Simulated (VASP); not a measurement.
# MgTe (P6_3/mmc) in VASP: a series of runs

One crystal, MgTe, is run at these levels: HSE06, r2SCAN; tasks: single point.

Program: VASP 6.6.1. These are calculated values, not measurements. Logs are shortened: lines on timing, memory, paths and dates and some standing lists are left out, and cuts for length are marked.

## (1) Starting point

Symmetry: P6_3/mmc, No. 194, hexagonal system. The conventional cell has a = 4.868 Å, b = 4.868 Å, c = 6.203 Å, α = 90.00°, β = 90.00°, γ = 120.00°. Mg (site symmetry -6m2) has 5 Te at 2.81 to 3.10 Å as nearest neighbours. Te (site symmetry -6m2) has 5 Mg at 2.81 to 3.10 Å as nearest neighbours.

The cell was built by a generator and needn't be a form met in nature.

## (2) Single point, HSE06

Contents of POSCAR:

```
MgTe
1.0
    4.8675980137      0.0000000000      0.0000000000
   -2.4337990069      4.2154635353      0.0000000000
    0.0000000000      0.0000000000      6.2026542666
Mg Te
2 2
Direct
    0.3333333333      0.6666666667      0.2500000000
    0.6666666667      0.3333333333      0.7500000000
    0.6666666667      0.3333333333      0.2500000000
    0.3333333333      0.6666666667      0.7500000000
```

Contents of INCAR.step1:

```
SYSTEM = MgTe
ALGO = Normal ; EDIFF = 1E-5
ENCUT = 520 ; GGA = PE
ISIF = 2 ; ISMEAR = 0
LASPH = .True. ; LCHARG = .False.
LREAL = .False. ; LWAVE = .True.
NBANDS = 16 ; NELM = 100
PREC = Accurate ; SIGMA = 0.01
```

Contents of INCAR.step2:

```
SYSTEM = MgTe
ALGO = Normal ; EDIFF = 1E-6
ENCUT = 520 ; GGA = PE
HFSCREEN = 0.2079 ; ISIF = 2
ISMEAR = 0 ; ISTART = 1
LASPH = .True. ; LCHARG = .False.
LHFCALC = .True. ; LREAL = .False.
LWAVE = .False. ; NBANDS = 16
NELM = 100 ; PREC = Accurate
PRECFOCK = Normal ; SIGMA = 0.01
```

Contents of KPOINTS:

```
k-points
0
Gamma
  6 6 2
  0 0 0
```

Potentials or basis: VASP PAW PBE potentials, release 64 (Mg, Te).

Started as:

```bash
$ cat potpaw_PBE.64/Mg/POTCAR potpaw_PBE.64/Te/POTCAR > POTCAR
$ cp INCAR.step1 INCAR
$ mpirun -np 1 vasp_std > vasp.out
$ cp INCAR.step2 INCAR
$ mpirun -np 1 vasp_std > vasp.out
```

OUTCAR:

```text
SYSTEM = MgTe
   EDIFF = 1E-6
   ENCUT = 520
   GGA = PE
   HFSCREEN = 0.2079
   ISIF = 2
   ISMEAR = 0
   ISTART = 1
   LASPH = .True.
   LHFCALC = .True.
   LREAL = .False.
   NELM = 100
   PREC = Accurate
   PRECFOCK = Normal

 ion  position               nearest neighbor table
   1  0.333  0.667  0.250-   3 2.81   3 2.81   3 2.81   4 3.10   4 3.10
   2  0.667  0.333  0.750-   4 2.81   4 2.81   4 2.81   3 3.10   3 3.10
   3  0.667  0.333  0.250-   1 2.81   1 2.81   1 2.81   2 3.10   2 3.10
   4  0.333  0.667  0.750-   2 2.81   2 2.81   2 2.81   1 3.10   1 3.10

  LATTYP: Found a hexagonal cell.
 ALAT       =     4.8675980137
 C/A-ratio  =     1.2742741387

  Lattice vectors:

 A1 = (   4.8675980137,   0.0000000000,   0.0000000000)
 A2 = (  -2.4337990069,   4.2154635353,   0.0000000000)
 A3 = (   0.0000000000,   0.0000000000,   6.2026542666)

Analysis of symmetry for initial positions (statically):
=====================================================================
 Subroutine PRICEL returns:
 Original cell was already a primitive cell.

 Routine SETGRP: Setting up the symmetry group for a
 hexagonal supercell.

 Subroutine GETGRP returns: Found 24 space group operations
 (whereof 12 operations were pure point group operations)
 out of a pool of 24 trial point group operations.

The static configuration has the point symmetry D_3d.
 The point group associated with its full space group is D_6h.

Analysis of symmetry for dynamics (positions and initial velocities):
=====================================================================
 Subroutine PRICEL returns:
 Original cell was already a primitive cell.

 Routine SETGRP: Setting up the symmetry group for a
 hexagonal supercell.

 Subroutine GETGRP returns: Found 24 space group operations
 (whereof 12 operations were pure point group operations)
 out of a pool of 24 trial point group operations.

The dynamic configuration has the point symmetry D_3d.
 The point group associated with its full space group is D_6h.

 Subroutine INISYM returns: Found 24 space group operations
 (whereof 12 operations are pure point group operations),
 and found     1 'primitive' translations

----------------------------------------------------------------------------------------

                                     Primitive cell

  volume of cell :     127.2734

  direct lattice vectors                    reciprocal lattice vectors
     4.867598014  0.000000000  0.000000000     0.205440136  0.118610918  0.000000000
    -2.433799007  4.215463535  0.000000000     0.000000000  0.237221836  0.000000000
     0.000000000  0.000000000  6.202654267     0.000000000  0.000000000  0.161221303

  length of vectors
     4.867598014  4.867598014  6.202654267     0.237221836  0.237221836  0.161221303

  position of ions in fractional coordinates (direct lattice)
     0.333333333  0.666666667  0.250000000
     0.666666667  0.333333333  0.750000000
     0.666666667  0.333333333  0.250000000
     0.333333333  0.666666667  0.750000000

  ion indices of the primitive-cell ions
   primitive index   ion index
                 1           1
                 2           2
                 3           3
                 4           4

----------------------------------------------------------------------------------------

 KPOINTS: k-points

Automatic generation of k-mesh.
 Grid dimensions read from file:
 generate k-points for:    6    6    2

 Generating k-lattice:

  Cartesian coordinates                     Fractional coordinates (reciprocal lattice)
     0.034240023  0.019768486  0.000000000     0.166666667 -0.000000000  0.000000000
     0.000000000  0.039536973  0.000000000     0.000000000  0.166666667  0.000000000
     0.000000000  0.000000000  0.080610651     0.000000000  0.000000000  0.500000000

  Length of vectors
     0.039536973  0.039536973  0.080610651

  Shift w.r.t. Gamma in fractional coordinates (k-lattice)
     0.000000000  0.000000000  0.000000000

 Subroutine IBZKPT returns following result:
 ===========================================

 Found     14 irreducible k-points:

 Following reciprocal coordinates:
            Coordinates               Weight
  0.000000  0.000000  0.000000      1.000000
  0.166667  0.000000  0.000000      6.000000
  0.333333  0.000000  0.000000      6.000000
  0.500000  0.000000  0.000000      3.000000
  0.166667  0.166667  0.000000      6.000000
  0.333333  0.166667  0.000000     12.000000
  0.333333  0.333333  0.000000      2.000000
  0.000000  0.000000  0.500000      1.000000
  0.166667  0.000000  0.500000      6.000000
  0.333333  0.000000  0.500000      6.000000
  0.500000  0.000000  0.500000      3.000000
  0.166667  0.166667  0.500000      6.000000
  0.333333  0.166667  0.500000     12.000000
  0.333333  0.333333  0.500000      2.000000
   k-points           NKPTS =     14   k-points in BZ     NKDIM =     72   number of bands    NBANDS=     16
   number of dos      NEDOS =    301   number of ions     NIONS =      4
   total plane-waves  NPLWV =  62208
   dimension x,y,z NGX =    36 NGY =   36 NGZ =   48
   dimension x,y,z NGXF=    72 NGYF=   72 NGZF=   96
   ions per type =               2   2
   NGX,Y,Z   is equivalent  to a cutoff of  12.30, 12.30, 12.87 a.u.
   NGXF,Y,Z  is equivalent  to a cutoff of  24.59, 24.59, 25.73 a.u.
 SYSTEM =  MgTe
   PREC   = accura    normal or accurate (medium, high low for compatibility)
   ISTART =      1    job   : 0-new  1-cont  2-samecut
   ICHARG =      0    charge: 1-file 2-atom 10-const
   ISPIN  =      1    spin polarized calculation?
   LNONCOLLINEAR =      F non collinear calculations
   LSORBIT =      F    spin-orbit coupling
   LASPH  =      T    aspherical Exc in radial PAW
   ENCUT  =  520.0 eV  38.22 Ry    6.18 a.u.   9.05  9.05 11.53*2*pi/ulx,y,z
   NELM   =    100;   NELMIN=  2; NELMDL=  0     # of ELM steps
   EDIFF  = 0.1E-05   stopping-criterion for ELM
   LREAL  =      F    real-space projection
   EDIFFG = 0.1E-04   stopping-criterion for IOM
   NSW    =      0    number of steps for IOM
   IBRION =     -1    ionic relax: 0-MD 1-quasi-New 2-CG
   NFREE  =      0    steps in history (QN), initial steepest desc. (CG)
   ISIF   =      2    stress and relaxation
   ISYM   =      3    0-nonsym 1-usesym 2-fastsym
   POTIM  = 0.5000    time-step for ionic-motion
   TEBEG  =    0.0;   TEEND  =   0.0 temperature during run
   PSTRESS=    0.0 pullay stress
   NELECT =      16.0000    total number of electrons
   NUPDOWN=      -1.0000    fix difference up-down
   EMIN   =  10.00;   EMAX   =-10.00  energy-range for DOS
   EFERMI =   0.00;   METHOD = LEGACY
   ISMEAR =     0;   SIGMA  =   0.01  broadening in eV -4-tet -1-fermi 0-gaus
   EFERMI_NEDOS =   21; number of points for ismear=-14 and -15
   IALGO  =     38    algorithm
   IMIX   =      1    mixing-type and parameters
     AMIX     =   0.40;   BMIX     =  1.00
     AMIX_MAG =   1.60;   BMIX_MAG =  1.00
  volume/ion in A,a.u.               =      31.82       214.72
  Fermi-wavevector in a.u.,A,eV,Ry     =   0.820104  1.549772  9.150879  0.672571
  Thomas-Fermi vector in A             =   1.931027
   LORBIT       =      0    0 simple, 1 ext, 2 COOP (PROOUT), +10 PAW based schemes
   GGA     = PE    functional components
   LHFCALC =     T    Hartree Fock is set to
   PRECFOCK=normal    Normal, Fast or Accurate (Low or Medium for compatibility)
   ENCUT4O =  -1.0   cutoff for four orbital integrals eV
   NKREDX  =     1    reduce k-point grid by
   NKREDY  =     1    reduce k-point grid by
   NKREDZ  =     1    reduce k-point grid by
   AEXX    =    0.2500 exact exchange contribution
   HFSCREEN=    0.2079 screening length (either q_TF or 0.3 A-1)
   HFSCREENC=   0.2079 screening length for correlation (either q_TF or 0.3 A-1)
   ENCUTFOCK=  -1.0 apply spherical cutoff to Coloumb kernel
   IVDW    =     0    specifies the selected vdW correction
   LEPSILON=     F    determine dielectric tensor
   LRPA    =     F    only Hartree local field effects (RPA)
 non-spin polarized calculation
 Gauss-broadening in eV      SIGMA  =   0.01
  energy-cutoff  :      520.00
  volume of cell :      127.27
 maximum number of plane-waves:      3444
  NGX = 28; NGY = 28; NGZ = 36

 number of electron      15.9999998 magnetization

 Free energy of the ion-electron system (eV)
  ---------------------------------------------------
  ext. energy  EPLUGINS =         0.00000000
  ---------------------------------------------------
  free energy    TOTEN  =       -14.76352390 eV

  energy without entropy =      -14.76352390  energy(sigma->0) =      -14.76352390

 E-fermi :   2.7742     XC(G=0):  -6.7891

 val. band max:        2.7318123778   @ k =   0.0000   0.0000   0.0000
 cond. band min:       4.0179883676   @ k =   0.0000   0.0000   0.0000
 fundamental gap:      1.2861759897
 Fermi energy:         2.7741799235

 k-point     1 :       0.0000    0.0000    0.0000
  band No.  band energies     occupation
      1      -9.5197      2.00000
      2      -8.1701      2.00000
      3      -1.4720      2.00000
      4       0.4379      2.00000
      5       0.4379      2.00000
      6       1.6594      2.00000
[... 8 lines left out ...]
     15       9.3548      0.00000
     16       9.3548      0.00000

 k-point     2 :       0.1667    0.0000    0.0000
  band No.  band energies     occupation
      1      -9.3963      2.00000
      2      -8.1771      2.00000
      3      -1.2861      2.00000
      4      -0.2426      2.00000
      5       0.2188      2.00000
      6       0.9061      2.00000
[... 8 lines left out ...]
     15       9.0633      0.00000
     16       9.5151      0.00000

 k-point     3 :       0.3333    0.0000    0.0000
  band No.  band energies     occupation
      1      -9.0834      2.00000
      2      -8.2518      2.00000
      3      -1.1391      2.00000
      4      -0.7762      2.00000
      5      -0.1375      2.00000
      6      -0.1243      2.00000
[... 8 lines left out ...]
     15       9.6703      0.00000
     16      11.0803      0.00000
[... 172 lines left out ...]
 k-point    13 :       0.3333    0.1667    0.5000
  band No.  band energies     occupation
      1      -8.5815      2.00000
      2      -8.5815      2.00000
      3      -1.8700      2.00000
      4      -1.8700      2.00000
      5       0.0643      2.00000
      6       0.0643      2.00000
[... 8 lines left out ...]
     15      10.3648      0.00000
     16      10.3648      0.00000

 k-point    14 :       0.3333    0.3333    0.5000
  band No.  band energies     occupation
      1      -8.5333      2.00000
      2      -8.5333      2.00000
      3      -1.9215      2.00000
      4      -1.9215      2.00000
      5      -0.3289      2.00000
      6      -0.3289      2.00000
[... 8 lines left out ...]
     15       9.1831      0.00000
     16       9.1831      0.00000

------------------------ aborting loop because EDIFF is reached ----------------------------------------

  FORCE on cell =-STRESS in cart. coord.  units (eV):
  Direction    XX          YY          ZZ          XY          YZ          ZX
  --------------------------------------------------------------------------------------
  -------------------------------------------------------------------------------------
  Total       -0.2378696     -0.2378696     -0.2676122      0.0000000      0.0000000      0.0000000
  in kB       -2.9944146     -2.9944146     -3.3688283      0.0000000      0.0000000      0.0000000
  external PRESSURE =      -3.1192191 kB  Pullay stress =       0.0000000 kB

 VOLUME and BASIS-vectors are now :
 -----------------------------------------------------------------------------
  energy-cutoff  :      520.00
  volume of cell :      127.27
      direct lattice vectors                 reciprocal lattice vectors
     4.867598014  0.000000000  0.000000000     0.205440136  0.118610918  0.000000000
    -2.433799007  4.215463535  0.000000000     0.000000000  0.237221836  0.000000000
     0.000000000  0.000000000  6.202654267     0.000000000  0.000000000  0.161221303

 POSITION                                       TOTAL-FORCE (eV/Angst)
 -----------------------------------------------------------------------------------
     -0.00000      2.81031      1.55066        -0.000000     -0.000000      0.000000
      2.43380      1.40515      4.65199         0.000000      0.000000      0.000000
      2.43380      1.40515      1.55066        -0.000000     -0.000000     -0.000000
     -0.00000      2.81031      4.65199         0.000000      0.000000      0.000000
 -----------------------------------------------------------------------------------
    total drift:                                0.000000     -0.000000      0.000000

  FREE ENERGIE OF THE ION-ELECTRON SYSTEM (eV)
  ---------------------------------------------------
  free  energy   TOTEN  =       -14.7635238965 eV

  energy  without entropy=      -14.7635238965  energy(sigma->0) =      -14.76352390
```

Run time: 21 min. Hardware: 1 thread of Intel Xeon Platinum 8488C (Sapphire Rapids), shared host; peak memory 0.37 GiB.

What came out:

| Property | Result |
| --- | --- |
| Free energy | -14.7635 eV |
| Pressure | -0.3 GPa |
| Band gap on the k mesh | 1.29 eV, direct |

Caveat: the k mesh is coarse (spacing up to 0.51 Å⁻¹), so the values aren't converged, least of all with exact exchange; the PAW data sets were made with another functional, which shifts forces and pressure a little; spin-orbit coupling is left out, which moves the levels of the heavy elements.

## (3) Single point, r2SCAN

POSCAR is that of step 2.

Contents of INCAR.step1:

```
ALGO = Normal
EDIFF = 1E-4
ENCUT = 520
GGA = PE
ISMEAR = 0
LASPH = T
LCHARG = F
LREAL = F
LWAVE = T
NBANDS = 16
NELM = 100
PREC = Accurate
SIGMA = 0.01
```

Contents of INCAR.step2:

```
ALGO = Normal
EDIFF = 1E-6
ENCUT = 520
ISIF = 2
ISMEAR = 0
ISTART = 1
LASPH = T
LCHARG = F
LMIXTAU = T
LREAL = F
LWAVE = F
METAGGA = R2SCAN
NBANDS = 16
NELM = 100
PREC = Accurate
SIGMA = 0.01
```

Contents of KPOINTS:

```
k-points
0
Gamma
  6 6 4
```

Potentials or basis: VASP PAW PBE potentials, release 64 (Mg, Te).

Started as:

```bash
$ cat potpaw_PBE.64/Mg/POTCAR potpaw_PBE.64/Te/POTCAR > POTCAR
$ cp INCAR.step1 INCAR
$ mpirun -np 1 vasp_std > vasp.out
$ cp INCAR.step2 INCAR
$ mpirun -np 1 vasp_std > vasp.out
```

It took 91 s on 1 thread of Intel Xeon Platinum 8488C (Sapphire Rapids), shared host; peak memory 0.27 GiB.

It converged, with:

| Item | Value |
| --- | --- |
| Free energy | -62.9804 eV |
| Pressure | -0.1 GPa |
| Band gap on the k mesh | 1.14 eV, direct |

Stress tensor (GPa, compression positive):
```
-0.15  0.00  0.00
 0.00 -0.15  0.00
 0.00  0.00 -0.02
```

Levels at points of the mesh, in eV from the valence-band top:
```csv
k point,band 4,band 5,band 6,band 7,band 8,band 9,band 10,band 11,band 12,band 13
"(0.00, 0.00, 0.00)",-2.20,-2.20,-1.05,-1.05,0.00,1.14,2.35,4.21,4.21,5.79
"(0.50, 0.00, 0.00)",-3.08,-2.87,-2.85,-1.75,-1.15,1.79,3.82,5.03,5.18,6.77
"(0.00, 0.00, 0.50)",-2.43,-1.67,-1.67,-1.67,-1.67,2.92,2.92,4.37,4.37,4.37
"(0.50, 0.00, 0.50)",-4.41,-2.15,-2.15,-0.97,-0.97,3.19,3.19,4.33,4.33,7.44
```

Caveat: the PAW data sets were made with another functional, which shifts forces and pressure a little; spin-orbit coupling is left out, which moves the levels of the heavy elements. A k mesh can miss the band edges.

(Part 1 of 2 ends here.)
